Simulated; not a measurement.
input.yaml

```yaml
crystal:
  lattice:
    - [0.0, 1.9177139863, 1.9177139863]
    - [1.9177139863, 0.0, 1.9177139863]
    - [1.9177139863, 1.9177139863, 0.0]
  atoms:
    - { symbol: Ir, position: [0.0, 0.0, 0.0] }
hamiltonian:
  xc: rpbe
  pseudopotentials:
    kind: paw
    paw:
      Ir: "pseudopotentials/Ir.paw"
basis:
  ecutwfc: 420
  fft_grid_basis: typed
kpoints:
  mp_grid: { grid: [23, 23, 23], shift: [0, 0, 0] }
magnetization:
  spin_polarized: false
scf:
  occupations: { method: fermi_dirac, width: 0.1 }
output:
  stress: true
```

Output

```
Engine: dft, x86_64-unknown-linux-gnu
Pseudopotentials: kind: paw
Pseudopotential: Ir, paw, valence charge 17, recommended cutoff 420 eV (normal) 
Functional definition: RPBE
  parameter kappa = 0.804
  parameter beta = 0.06672455060314922
  exchange = rpbe_x(kappa = kappa, mu = beta*pi^2/3)
  correlation = pbe_c(beta = beta)
Crystal: 1 atoms, lattice volume = 14.105 Å³
Basis set: ecut = 420 eV, 283 PW (Γ)
Bands: 13, of which v1, the nominal top of the filled ones, is band 9 counted from 1 (8 counted from 0)
Symmetry: 48 space group operations
Space group: Fm-3m (ITA 225), of the structure as read, at distance tolerance 2.4e-5 Å
k-points: 364 of 12167
Non-local potential: Ir, projectors of the file, l = 0: 3, l = 1: 2, l = 2: 2, l = 3: 1
PAW form: soft (Blöchl's): semilocal exchange-correlation on the pseudo side does not see the compensation charge
PAW frozen core: Ir, regenerated for the run's functional, and the local potential with it (the file was generated under x = pbe(κ = 0.804, μ = 0.2195149727645171), c = pbe(β = 0.06672455060314922))
PAW one-centre angular grid: Ir, 590 points (default); XC on 64 Gauss nodes
Initial density: superposition of atomic densities (neutral atoms: chi_scale 0, normalization atom), corrected by the library's trained network
Initial wavefunctions: pseudopotential atomic-orbital guess
Functional: x = rpbe, c = pbe(β = 0.06672455060314922)
SCF iter   1: F=—  HF=-11948.743824 eV  |F-HF|=—  |Δ(HF+E_count)|=         —  Δρ=4.39e-3  dr2=6.88e-4  ethr=1.77e-3  ⟨swp⟩=5.0  Hψ=23791  notcnv=0
SCF iter   2: F=—  HF=-11948.744478 eV  |F-HF|=—  |Δ(HF+E_count)|=   6.54e-4  Δρ=2.10e-3  dr2=9.63e-5  ethr=4.05e-6  ⟨swp⟩=2.2  Hψ=9393  notcnv=0
SCF iter   3: F=—  HF=-11948.744738 eV  |F-HF|=—  |Δ(HF+E_count)|=   2.60e-4  Δρ=9.68e-4  dr2=1.96e-5  ethr=5.66e-7  ⟨swp⟩=2.5  Hψ=6258  notcnv=0
iter 4 did not close the SCF: its close was put off for the readings that it lacked (scf_convergence_deferred on its scf_iter line)
SCF iter   4: F=-11948.744810 eV  HF=-11948.744810 eV  |F-HF|=3.08e-9  |Δ(HF+E_count)|=   7.19e-5  Δρ=3.62e-5  dr2=8.20e-8  ethr=1.15e-7  ⟨swp⟩=2.0  Hψ=6444  notcnv=0
iter 5 did not close the SCF: its close was put off for the readings that it lacked (scf_convergence_deferred on its scf_iter line)
SCF iter   5: F=-11948.744810 eV  HF=-11948.744810 eV  |F-HF|=6.60e-10  |Δ(HF+E_count)|=   2.06e-8  Δρ=1.01e-5  dr2=5.15e-9  ethr=4.82e-10  ⟨swp⟩=2.4  Hψ=8090  notcnv=0
SCF iter   6: F=-11948.744810 eV  HF=-11948.744810 eV  |F-HF|=5.46e-11  |Δ(HF+E_count)|=   1.73e-9  Δρ=7.67e-7  dr2=6.91e-11  ethr=3.03e-11  ⟨swp⟩=2.0  Hψ=14133  notcnv=0
SCF 1 converged in 6 iterations: F = -11948.744810 eV  dr2 = 6.91e-11
SCF converged after 6 iterations
Free energy (F): -11948.744810 eV
Harris-Foulkes:  -11948.744810 eV  (|F-HF|=5.46e-11)
Internal energy: -11948.716857 eV  (E = F + TS)
E sigma→0 (E₀):  -11948.730833 eV
Entropy (-TS):   -0.027953 eV (-27.953 meV/atom)
Fermi energy:    25.973903 eV
--- Per-component energies (eV) ---
  E_band       = -79.657376
  E_kinetic    = 623.787680
  E_local      = -1059.636009  (includes V_loc(G=0)·N_el)
  E_nonlocal   = 71.773347
  E_hartree    = 407.974312
  E_xc         = -268.570864
  E_vxc        = -300.518605  (∫ρ·V_xc dr)
  E_paw        = -9236.691402  (= ΣΔE_a)
  E_vpaw       = -231.012801  (= ΣTr[D̂ρ^β])
  E_aug_tail   = 0.000060  (compensation charges beyond the density's cutoff)
  E_ewald      = -2487.322457
  E_core_change = -0.031522  (= ΣΔE_core)
  E_smearing   = -0.027953  (= −TS)
  E_closure    = 0.000000  (closes the sum)
  Σ components = -11948.744810   (vs F -11948.744810, Δ=0.00e0)
--- Stress (GPa, compression-positive) ---
       14.688668       0.000000       0.000000
       -0.000000      14.688668      -0.000000
        0.000000       0.000000      14.688668
  P = ⅓ Tr σ = 14.6887 GPa (146.887 kbar)
```

Run time: a run of the RPBE equation of state behind this took 0.59 s (wall time) on 4 threads (processor not recorded). The program was a development build.
